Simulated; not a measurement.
The calculation used an electronic-structure code, DFT PBE, scalar-relativistic, plane waves, PAW. All cells share a 420 eV cutoff and Γ-centred k meshes spaced at most about 0.3 Å⁻¹ (2π included). No spin polarisation.

These are static total energies at zero pressure.

Two relaxed structures of Zn₅CdO₆:

A.

```xyz
12
Lattice="3.3129 0.0000 0.0000 0.0000 3.3129 0.0000 0.0000 0.0000 14.1938" Properties=species:S:1:pos:R:3 pbc="T T T"
Zn    0.0000    0.0000    9.3557
Zn    1.6564    1.6564   11.6131
Zn    1.6564    1.6564    2.5806
Zn    0.0000    0.0000    4.8381
Zn    1.6564    1.6564    7.0969
Cd    0.0000    0.0000    0.0000
O     1.6564    0.0000   10.4829
O     0.0000    1.6564   12.7355
O     1.6564    0.0000    1.4583
O     0.0000    1.6564    3.7108
O     1.6564    0.0000    5.9680
O     0.0000    1.6564    8.2258
```

B.

```xyz
12
Lattice="3.1066 0.0000 0.0000 -1.5533 2.6904 0.0000 0.0000 0.0000 15.3265" Properties=species:S:1:pos:R:3 pbc="T T T"
Zn    0.0000    0.0000    0.0000
Zn    0.0000    1.7936   12.8552
Zn    1.5533    0.8968   10.3821
Zn    0.0000    1.7936    4.9444
Zn    1.5533    0.8968    2.4713
Cd    0.0000    0.0000    7.6633
O     1.5533    0.8968   14.0914
O     0.0000    0.0000   11.6216
O     0.0000    1.7936    9.1781
O     1.5533    0.8968    6.1484
O     0.0000    0.0000    3.7049
O     0.0000    1.7936    1.2351
```

Question: Which would you expect to be lower, and how large is the difference?

Answer: A is lower, by 128 meV/atom. A has Zn and Cd ordered on zinc blende sites, space group P-4m2 (No. 115), 13.0 Å³/atom and a gap of 0.36 eV on its mesh; B has Zn and Cd ordered on rock salt sites, space group P-3m1 (No. 164), 10.7 Å³/atom and a gap of 0.36 eV. Counting O atoms around Cd and Zn (those within 1.25 times the shortest such distance or 1.15 times the sum of covalent radii, 1.27 where that leaves under three), A has Zn 4, Cd 4 and B has Zn 6, Cd 6. The lower one is the more open, so pressure narrows the difference. Both come from invented guesses.

Kohn–Sham gaps at this level usually fall short of measured ones. Cells relaxed within their symmetry can be saddle points.
